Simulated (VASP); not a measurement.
# Settings for NaI: Born charge from the Berry-phase polarisation

NaI, Fm-3m (no. 225), 2 atoms in the cell. R2SCAN, Born charge from Berry-phase polarisation; PAW potentials I, Na_pv (PBE set). VASP 6.6.1.

Wanted: Born charge by displacement within 0.02 e.

Geometry: relaxed with this functional.

The series start from k mesh: 6x6x6; Displacement (Å): 0.02; Plane-wave cutoff (eV): 340; SCF threshold (eV): 1e-7; Precision mode: Accurate. Each series keeps the choices made before it, and each single choice may use up half of a tolerance. Times cover all steps of a run.

## k mesh

| k mesh | Born charge by displacement (e) |
|---|---|
| 2x2x2 | -1.175 |
| 4x4x4 | -1.161 |
| 6x6x6 | -1.159 |
| 8x8x8 | -1.159 |
| 10x10x10 (reference) | -1.159 |

Chosen: 4x4x4, the loosest value from which every tighter one stays within half of the tolerance.

## Displacement (Å)

| Displacement (Å) | Born charge by displacement (e) |
|---|---|
| 0.02 | -1.161 |
| 0.005 | -1.160 |
| 0.05 | -1.163 |
| 0.1 | -1.164 |

Chosen: 0.02.

## Plane-wave cutoff (eV)

| Plane-wave cutoff (eV) | Born charge by displacement (e) |
|---|---|
| 210 | -1.170 |
| 260 | -1.165 |
| 300 | -1.161 |
| 340 | -1.161 |
| 420 (reference) | -1.165 |

Chosen: 210.

## SCF threshold (eV)

| SCF threshold (eV) | Born charge by displacement (e) |
|---|---|
| 1e-6 | -1.170 |
| 1e-7 | -1.170 |
| 1e-8 (reference) | -1.170 |

Chosen: 1e-6.

## Precision mode

| Precision mode | Born charge by displacement (e) | Time (s) |
|---|---|---|
| Accurate | -1.170 | 30 |
| Normal | -1.175 | 33 |
| Single | -1.180 | 36 |

Chosen: Accurate.

## All choices together

| Input | Born charge by displacement (e) |
|---|---|
| program defaults, k mesh 4x4x4 (naive) | no result |
| chosen settings | -1.170 |
| reference settings throughout | -1.163 |

The tolerance is met.

## The input

INCAR:
```
ALGO = Normal
DIPOL = 0.127 0.213 0.319
EDIFF = 1E-6
ENCUT = 210
ISMEAR = 0
KPAR = 1
LASPH = True
LCALCPOL = True
LCHARG = False
LMIXTAU = True
LREAL = False
LWAVE = False
METAGGA = R2SCAN
NELM = 120
PREC = Accurate
SIGMA = 0.02
```

KPOINTS:
```
Automatic mesh
0
Gamma
  4 4 4
  0 0 0
```

POSCAR.step1:
```
INa
 1.0000000000000000
     0.0000000000000000    3.2225622838375534    3.2225622838375534
     3.2225622838375534    0.0000000000000000    3.2225622838375534
     3.2225622838375534    3.2225622838375534    0.0000000000000000
 I   Na
   1   1
Direct
  0.5031031207837794  0.4968968792162206  0.4968968792162207
  0.0000000000000000  0.0000000000000000 -0.0000000000000000
```

POSCAR.step2:
```
INa
 1.0000000000000000
     0.0000000000000000    3.2225622838375534    3.2225622838375534
     3.2225622838375534    0.0000000000000000    3.2225622838375534
     3.2225622838375534    3.2225622838375534    0.0000000000000000
 I   Na
   1   1
Direct
  0.4968968792162207  0.5031031207837795  0.5031031207837794
  0.0000000000000000  0.0000000000000000 -0.0000000000000000
```

Commands (each step's output is kept before the next begins):
```
cat potpaw_PBE.64/I/POTCAR potpaw_PBE.64/Na_pv/POTCAR > POTCAR
cp POSCAR.step1 POSCAR
mpirun -np 2 vasp_std > vasp.out
rm WAVECAR CHG
cp POSCAR.step2 POSCAR
mpirun -np 2 vasp_std > vasp.out
```

Limits: the cell was relaxed beforehand at a higher cutoff and on a dense mesh; whether these settings would do for relaxing it wasn't tried.

The chosen input took VASP 6.6.1 30 s on 2 cores (Intel Xeon Platinum 8259CL @ 2.50GHz (Skylake/Cascade Lake)), a shared host.

## An input that fails: a move of 0.00002 Å

It runs to its end, but against the unchanged starting input it is off by 6.909 e in the Born charge by displacement.

Displacement (Å): 0.02 becomes 2e-5.

Changes against the starting input:
```
(POSCAR.step1)
-  0.5031031207837794  0.4968968792162206  0.4968968792162207
+  0.5000031031207839  0.4999968968792162  0.4999968968792162
(POSCAR.step2)
-  0.4968968792162207  0.5031031207837795  0.5031031207837794
+  0.4999968968792162  0.5000031031207838  0.5000031031207839
```
